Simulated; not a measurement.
# LiSi: vibrational free energy, entropy and heat capacity

The calculation used DFT PBE, scalar-relativistic, plane waves, PAW. Cutoff 420 eV, 12×12×12 k-points (Γ-centred), Fermi-Dirac smearing of 0.15 eV. No spin polarisation. Phonons by linear response, acoustic sum rule imposed.

The cell, relaxed at this level:
```cif
data_structure
_symmetry_space_group_name_H-M 'P 1'
_symmetry_Int_Tables_number 1
_cell_length_a 5.0660
_cell_length_b 5.0660
_cell_length_c 3.7057
_cell_angle_alpha 90.000
_cell_angle_beta 90.000
_cell_angle_gamma 133.351
_cell_volume 69.16
loop_
_atom_site_label
_atom_site_type_symbol
_atom_site_fract_x
_atom_site_fract_y
_atom_site_fract_z
_atom_site_occupancy
Li1 Li 0.13836 0.86164 0.25000 1
Li2 Li 0.86164 0.13836 0.75000 1
Si1 Si 0.57586 0.42414 0.75000 1
Si2 Si 0.42414 0.57586 0.25000 1
```

The structure comes from a generated guess, relaxed at this level; another structure or a mixture of phases may lie lower. In a metal, frequencies and elastic constants depend on the k mesh and the smearing, soft modes and shear constants most. The q mesh is coarse, so values between its points are rough.

Force constants from linear response on a 2×2×2 q mesh, interpolated to a fine mesh.

Question: What is the zero-point energy per atom?

Answer: 47.4 meV.

Question: How large are the vibrational entropy and heat capacity at 300 K?

Answer: S = 2.92 k_B and C_V = 2.62 k_B per atom, 87 % of the Dulong–Petit value.

Question: Tabulate them against temperature.

Answer:
| T (K) | F_vib (meV/atom) | S (k_B/atom) | C_V (k_B/atom) |
| --- | --- | --- | --- |
| 100 | 45.4 | 0.70 | 1.24 |
| 200 | 34.0 | 1.92 | 2.25 |
| 300 | 12.9 | 2.92 | 2.62 |
| 400 | -15.7 | 3.69 | 2.77 |
| 500 | -50.3 | 4.32 | 2.85 |
| 600 | -89.9 | 4.85 | 2.89 |
| 700 | -133.6 | 5.29 | 2.92 |
| 800 | -180.9 | 5.69 | 2.94 |
| 900 | -231.4 | 6.03 | 2.95 |
| 1000 | -284.8 | 6.34 | 2.96 |

Time and hardware: the PBE phonon run behind this took 14 min of wall time on one thread of Arm Neoverse V2, with a peak memory of 1.2 GiB. The command was `dft run input.yaml --threads 1 --pin off --max-ram 2560MiB --backend cpu --events-out ev --progress --plain --runs-dir out`. The host was shared with other jobs. The program was a development build.
